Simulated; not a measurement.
# Zone-centre phonons of InP at -0.8 GPa: input and output

The calculation used DFT PBE0, scalar-relativistic, plane waves, PAW.

Launched with:
```bash
dft run input.yaml --threads 4 --pin off --max-ram 12288MiB --backend cpu --events-out ev --progress --plain --runs-dir out
```

Input (bare energies are in eV):
```yaml
crystal:
  lattice:
    - [0.0, 2.745, 2.745]
    - [2.745, 0.0, 2.745]
    - [2.745, 2.745, 0.0]
  atoms:
    - { symbol: In, position: [0.0, 0.0, 0.0] }
    - { symbol: P, position: [0.5, 0.5, 0.5] }
basis:
  ecutwfc: 420
kpoints:
  mp_grid: { grid: [10, 10, 10] }
hamiltonian:
  xc: pbe0
scf:
  occupations: { method: fermi_dirac, width: 0.15 }
output:
  eigenvalues: true
phonons:
  method: fd
  eigenvectors: true
  amplitude: 0.01
  supercell: [1, 1, 1]
```

Results section of the output:
```
--- Phonons: 2 displaced members + reference (amplitude 0.01 Å, Σ member SCF iterations 25) ---
  symmetry images taken by strict's conditions (phonons.symmetry_images: auto; settled by no image being taken that strict refuses)
  ASR residual: 1.621e-4 → 0.000e0 eV/Å²; symmetrization residual: 8.641e-5 eV/Å²
  largest component of a force at the reference: 1.3e-30 eV/Å
  ASR residual per site (eV/Å²): 4.18e-5 1.62e-4
  Γ frequencies (cm⁻¹): 0.00 0.00 0.00 143.37 143.37 143.37
  density of states and harmonic sums: on the 19×19×19 q-mesh, interpolated from the force constants of a 1×1×1 supercell (no non-analytic term)
  largest difference from the sums on the solved wave vectors: F 6.70e-1 eV, S 9.28e-4 and C_V 2.58e-4 eV/K
  zero-point energy: 0.035139 eV/cell skipped modes (ω ≤ 0): 3   left out of the sums: 7.29e-5 of the cell's modes: C_V's classical limit lies that fraction below 3 k_B per atom; for a crystal, a wire or a layer, F and S can be off by ...
```

Time: 72 s on 4 threads of Intel(R) Xeon(R) Platinum 8488C (Sapphire Rapids), on a shared host, peak memory 5.2 GiB.

The cell is the ideal cubic rocksalt prototype; this isn't the usual structure of the compound. In a metal, frequencies and elastic constants depend on the k mesh and the smearing, soft modes and shear constants most.